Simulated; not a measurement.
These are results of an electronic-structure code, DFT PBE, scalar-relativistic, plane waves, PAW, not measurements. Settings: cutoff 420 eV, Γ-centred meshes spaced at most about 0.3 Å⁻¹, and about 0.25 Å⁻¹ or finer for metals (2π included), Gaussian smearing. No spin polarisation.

Temperature and zero-point effects are left out.

Two forms of Ga4SeS were relaxed alike.

A.

```cif
data_structure
_symmetry_space_group_name_H-M 'P4/mmm'
_symmetry_Int_Tables_number 123
_cell_length_a 5.4262
_cell_length_b 5.4262
_cell_length_c 15.1925
_cell_angle_alpha 90.000
_cell_angle_beta 90.000
_cell_angle_gamma 90.000
_cell_volume 447.32
loop_
_atom_site_label
_atom_site_type_symbol
_atom_site_symmetry_multiplicity
_atom_site_Wyckoff_symbol
_atom_site_fract_x
_atom_site_fract_y
_atom_site_fract_z
_atom_site_occupancy
Ga1 Ga 2 h 0.50000 0.50000 0.85068 1
Ga2 Ga 2 e 0.50000 0.00000 0.50000 1
Se1 Se 1 d 0.50000 0.50000 0.50000 1
S1 S 1 c 0.50000 0.50000 0.00000 1
```

B.

```cif
data_structure
_symmetry_space_group_name_H-M 'P4/mmm'
_symmetry_Int_Tables_number 123
_cell_length_a 4.3753
_cell_length_b 4.3753
_cell_length_c 7.8642
_cell_angle_alpha 90.000
_cell_angle_beta 90.000
_cell_angle_gamma 90.000
_cell_volume 150.54
loop_
_atom_site_label
_atom_site_type_symbol
_atom_site_symmetry_multiplicity
_atom_site_Wyckoff_symbol
_atom_site_fract_x
_atom_site_fract_y
_atom_site_fract_z
_atom_site_occupancy
Ga1 Ga 4 i 0.00000 0.50000 0.24067 1
Se1 Se 1 b 0.00000 0.00000 0.50000 1
S1 S 1 c 0.50000 0.50000 0.00000 1
```

Question: Which would you expect to be lower, and how large is the difference?

Answer: B is lower, by 0.35 eV/atom. A has space group P4/mmm (No. 123), 74.6 Å³/atom and no gap on its mesh; B has space group P4/mmm (No. 123), 25.1 Å³/atom and no gap. Counting S or Se atoms around Ga (for each partner element, those within 1.25 times its shortest distance or 1.15 times the sum of covalent radii, where it is the nearest in units of that sum or under 1.3; the shortest distance is added where it is long for a bond; a slash parts the counts of unlike sites), A has Ga 1/2 and B has Ga 4 from 2.9 Å. Both come from invented guesses.

Weakly bound directions are ill-defined at this level, which has no dispersion term (P4/mmm at 74.6 Å³/atom), and this can change margins and order among such cells. Cells relaxed within their symmetry can be saddle points.
